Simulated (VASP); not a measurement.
Wanted: the native input for a VASP 6.6.1 run.

```
Task                   : relaxation of the atoms
Functional             : PBE
Potentials or basis    : VASP PAW PBE potentials, release 64 (C, W_sv)
Cutoff                 : 520 eV
k mesh                 : 17 × 17 × 1
Occupations            : methfessel-paxton, width 0.1 eV
Spin                   : no spin polarisation
Further INCAR settings : ALGO = Normal; EDIFF = 1e-06; IBRION = 2; EDIFFG = -0.02; NSW = 40
```

The structure of W8C5 lies in POSCAR:

```
W8C5
1.0
    2.9970000000      0.0000000000      0.0000000000
   -1.4985000000      2.5954781351      0.0000000000
    0.0000000000      0.0000000000     32.7200000000
C W
5 8
Direct
    0.0000000000      0.0000000000      0.2139364303
    0.0000000000      0.0000000000      0.3557457213
    0.0000000000      0.0000000000      0.5000000000
    0.0000000000      0.0000000000      0.6442542787
    0.0000000000      0.0000000000      0.7860635697
    0.3333333333      0.6666666667      0.2475550122
    0.6666666667      0.3333333333      0.3196821516
    0.3333333333      0.6666666667      0.3918092910
    0.6666666667      0.3333333333      0.4639364303
    0.3333333333      0.6666666667      0.5360635697
    0.6666666667      0.3333333333      0.6081907090
    0.3333333333      0.6666666667      0.6803178484
    0.6666666667      0.3333333333      0.7524449878
```

The cell was built by a generator and needn't be a form met in nature.

The input as run:

INCAR

```
ALGO = Normal
EDIFF = 1E-6
EDIFFG = -0.02
ENCUT = 520
GGA = PE
IBRION = 2
ISIF = 2
ISMEAR = 1
KPAR = 4
LASPH = T
LCHARG = F
LREAL = F
LWAVE = F
NELM = 80
NSW = 40
PREC = Accurate
SIGMA = 0.1
```

KPOINTS

```
k-points
0
Gamma
  17 17 1
```

Potentials or basis: VASP PAW PBE potentials, release 64 (C, W_sv).

Run with:

```bash
$ cat potpaw_PBE.64/C/POTCAR potpaw_PBE.64/W_sv/POTCAR > POTCAR
$ mpirun -np 4 vasp_std > vasp.out
```

Results of the run:

```json
{
 "Energy gained by relaxing": "26.0 meV/atom",
 "Ionic steps": "15",
 "Largest force after relaxing": "0.020 eV/Å",
 "Band gap on the k mesh": "none (metal or under the smearing width)"
}
```

Wall time 52 min on 4 MPI ranks on Intel(R) Xeon(R) Platinum 8488C (Sapphire Rapids) (shared host), peak memory 0.76 GiB a rank.
